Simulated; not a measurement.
Structure relaxation of LiAlH4

Computed with DFT PBE, scalar-relativistic, plane waves, PAW. Cutoff 420 eV, Γ-centred k mesh, Gaussian smearing, no spin polarisation in the final step.

The start puts LiAlH4 on the sites of a reported CeAl4Ni cell (Cmcm, No. 63), with Li in place of Ce, Al in place of Ni, H in place of Al, at a guessed volume.

```
CELL_PARAMETERS angstrom
1.64312 -6.28962 0.00000
1.64312 6.28962 0.00000
0.00000 0.00000 5.26971
ATOMIC_POSITIONS crystal
Li 0.87900 0.12100 0.25000
Li 0.12100 0.87900 0.75000
Al 0.22800 0.77200 0.25000
Al 0.77200 0.22800 0.75000
H 0.68600 0.31400 0.05400
H 0.31400 0.68600 0.55400
H 0.31400 0.68600 0.94600
H 0.68600 0.31400 0.44600
H 0.50000 0.50000 0.00000
H 0.50000 0.50000 0.50000
H 0.05700 0.94300 0.25000
H 0.94300 0.05700 0.75000
```

Cell and atoms relax at zero pressure; the relaxation can't lower the symmetry of the start. After a coarse first stage the cell is made exact in the group found at 0.06 Å.

Formation energies are uncorrected and refer to the elements' standard structures at the same level (H₂ as a molecule).

**Question.** Describe the relaxed structure.

**Answer.** It keeps Cmcm (No. 63), but not the shape of the type it started on. Conventional cell: a = 2.622 Å, b = 21.889 Å, c = 5.263 Å. Li is coordinated by 4 H at 1.87 Å and 1 H at 2.08 Å; around Al lie 1 H at 1.58 Å and 4 H at 1.78 Å; H on Wyckoff site f (4 atoms of the primitive cell) is coordinated by 2 Al at 1.78 Å; H on Wyckoff site b (2 atoms of the primitive cell) is coordinated by 4 Li at 1.87 Å; H on Wyckoff site c (2 atoms of the primitive cell) is coordinated by 1 Al at 1.58 Å.

```xyz
12
Lattice="1.3109 -10.9447 0.0000 1.3109 10.9447 0.0000 0.0000 0.0000 5.2626" Properties=species:S:1:pos:R:3 pbc="T T T"
Li    1.3109   10.7273    1.3156
Li    1.3109  -10.7273    3.9469
Al    1.3109    7.0621    1.3156
Al    1.3109   -7.0621    3.9469
H     1.3109   -4.3052    0.1806
H     1.3109    4.3052    2.8119
H     1.3109    4.3052    5.0819
H     1.3109   -4.3052    2.4506
H     1.3109    0.0000    0.0000
H     1.3109    0.0000    2.6313
H     1.3109    8.6467    1.3156
H     1.3109   -8.6467    3.9469
```

**Question.** What are its volume, energy, density and gap?

**Answer.** The volume per atom is 12.6 Å³. The density is 0.8 g/cm³ and the energy over the elements is 0.03 eV/atom. The gap on the 14×14×8 mesh is 0 eV (a metal).

The final run used a 14×14×8 mesh on its 12-atom cell and 0.10 eV smearing. The k mesh leaves about 4 meV/atom of noise in metals. No dispersion correction is applied, so the spacing between layers, chains or molecules is poorly fixed, and with it the volume and density. A structure relaxed within its symmetry needn't be a true minimum. The steps took of the order of 6 core-minutes in all.